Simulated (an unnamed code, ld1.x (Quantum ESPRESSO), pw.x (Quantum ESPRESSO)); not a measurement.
## vanadium (V): does the RRKJ potential hold in the solid?

vanadium (V), norm-conserving RRKJ (Kleinman–Bylander form), made with ld1.x (Quantum ESPRESSO) 7.5 (LDA (PW92), scalar-relativistic). Core [Ar], reference 3d3 4s2 4p0. Waves: 4p (bound, empty): rc 3.35 bohr; 3d (bound): rc 1.30 bohr; 4s (bound): rc 2.55 bohr. Local part: the s channel. Core correction: a·sin(br)/r model core, default radius (core density twice the valence density). rho0 = 0.005.

Atomic tests: cutoffs needed: 90 Ry and 100 Ry (the cutoffs (Ry, on a coarse ladder) from which the occupation-weighted sum of valence levels, in a spherical-Bessel basis at the reference potential, stays within 10 and 1 mRy of its value at 400 Ry); ghost test: no extra level below or beside the all-electron valence levels (p, d, s, f tested) (spherical-Bessel basis up to 400 Ry, 20 bohr box); configuration tests: 1 of 9 tests not solved or not reliable.

Crystal test: diamond V in pw.x 7.5, no spin, 9³ k-points, Fermi–Dirac smearing 0.01 Ry, cutoffs 120/480 Ry. The reference is all-electron LAPW (unnamed code) with the same functional, mesh and smearing; V0 and B0 come from Birch–Murnaghan fits to the pressures at five volumes. Errors are pseudo minus all-electron; Δ is the rms difference of the E(V) curves that follow from these fits, minima aligned, over ±6 % about the mean V0. Mesh and smearing are coarse, so the numbers serve the comparison and aren't converged zero-temperature values; the lattice is a test structure that the element need not adopt.

All-electron: a0 = 5.108 Å (V0 = 16.66 Å³/atom), B0 = 78.0 GPa.

Task: How far does the potential miss the all-electron equation of state?

Result: mean pressure error (GPa): +12.76. The pressure does not cross zero within the volumes sampled, so no fit is given. The largest radius (3.35 bohr) exceeds half the bond length (2.09 bohr), so the spheres overlap, which is one possible source of error among others. This is a poor potential for the solid. Atomic configuration tests: 1 of 9 tests not solved or not reliable.

| V (Å³/atom) | P all-electron (GPa) | P pseudo (GPa) |
| --- | --- | --- |
| 15.840 | 4.35 | 18.75 |
| 16.257 | 2.01 | 15.55 |
| 16.674 | -0.05 | 12.66 |
| 17.091 | -1.88 | 10.06 |
| 17.508 | -3.51 | 7.72 |

Task: At the middle volume, how do free energy and pressure move when the wave cutoff is lowered (ecutrho kept at four times it)?

Result:

```csv
cutoff (Ry),shift of F (meV/atom),shift of P (GPa)
54,+8032.2,-233.43
72,+1082.2,-62.10
96,+17.1,-2.43
```

Input at the middle volume:

```
&control
  calculation='scf', prefix='x', pseudo_dir='./', outdir='./tmp', tstress=.true., disk_io='low'
/
&system
  ibrav=0, nat=2, ntyp=1, ecutwfc=120, ecutrho=480, nbnd=12,
  occupations='smearing', smearing='fd', degauss=0.01
/
&electrons
  conv_thr=1e-09, mixing_beta=0.4, electron_maxstep=70
/
ATOMIC_SPECIES
V 1.0 V.UPF
CELL_PARAMETERS angstrom
  0.00000000 2.55473936 2.55473936
  2.55473936 0.00000000 2.55473936
  2.55473936 2.55473936 0.00000000
ATOMIC_POSITIONS crystal
V 0.0000 0.0000 0.0000
V 0.2500 0.2500 0.2500
K_POINTS automatic
9 9 9 0 0 0
```

```bash
pw.x < V.scf.in > V.scf.out
```

Lines of the output:

```
Message from routine setup:
     using ibrav=0 with symmetry is DISCOURAGED, use correct ibrav instead
     lattice parameter (alat)  =       6.8275  a.u.
     unit-cell volume          =     225.0435 (a.u.)^3
     number of electrons       =        10.00
     number of Kohn-Sham states=           12
     kinetic-energy cutoff     =     120.0000  Ry
     charge density cutoff     =     480.0000  Ry
     scf convergence threshold =      1.0E-09
     Exchange-correlation= PW
     number of k points=    35  Fermi-Dirac smearing, width (Ry)=  0.0100
     iteration #  1     ecut=   120.00 Ry     beta= 0.40
     total energy              =     -34.36124756 Ry
     estimated scf accuracy    <       0.14743112 Ry
     iteration #  2     ecut=   120.00 Ry     beta= 0.40
     total energy              =     -34.39835842 Ry
     estimated scf accuracy    <       0.00387734 Ry
     iteration #  3     ecut=   120.00 Ry     beta= 0.40
     total energy              =     -34.39883074 Ry
     estimated scf accuracy    <       0.00084055 Ry
     iteration #  4     ecut=   120.00 Ry     beta= 0.40
     total energy              =     -34.39887742 Ry
     estimated scf accuracy    <       0.00032395 Ry
     iteration #  5     ecut=   120.00 Ry     beta= 0.40
     total energy              =     -34.39897112 Ry
     estimated scf accuracy    <       0.00002983 Ry
     iteration #  6     ecut=   120.00 Ry     beta= 0.40
     total energy              =     -34.39897076 Ry
     estimated scf accuracy    <       0.00000665 Ry
     iteration #  7     ecut=   120.00 Ry     beta= 0.40
     total energy              =     -34.39897178 Ry
     estimated scf accuracy    <       0.00000020 Ry
     iteration #  8     ecut=   120.00 Ry     beta= 0.40
     total energy              =     -34.39897184 Ry
     estimated scf accuracy    <       0.00000004 Ry
     iteration #  9     ecut=   120.00 Ry     beta= 0.40
     the Fermi energy is     8.1204 ev
!    total energy              =     -34.39897185 Ry
     estimated scf accuracy    <          5.7E-10 Ry
     smearing contrib. (-TS)   =      -0.02165087 Ry
     The total energy is F=E-TS. E is the sum of the following terms:
     one-electron contribution =       9.20170547 Ry
     hartree contribution      =       3.83410974 Ry
     xc contribution           =     -19.51820873 Ry
     ewald contribution        =     -27.89492746 Ry
     convergence has been achieved in   9 iterations
          total   stress  (Ry/bohr**3)                   (kbar)     P=      126.58
```

The run at the middle volume (35 k-points, 9 iterations) took about 21 s on one core of a shared host (Neoverse-V2, 32 threads, 247 GiB, load 14).
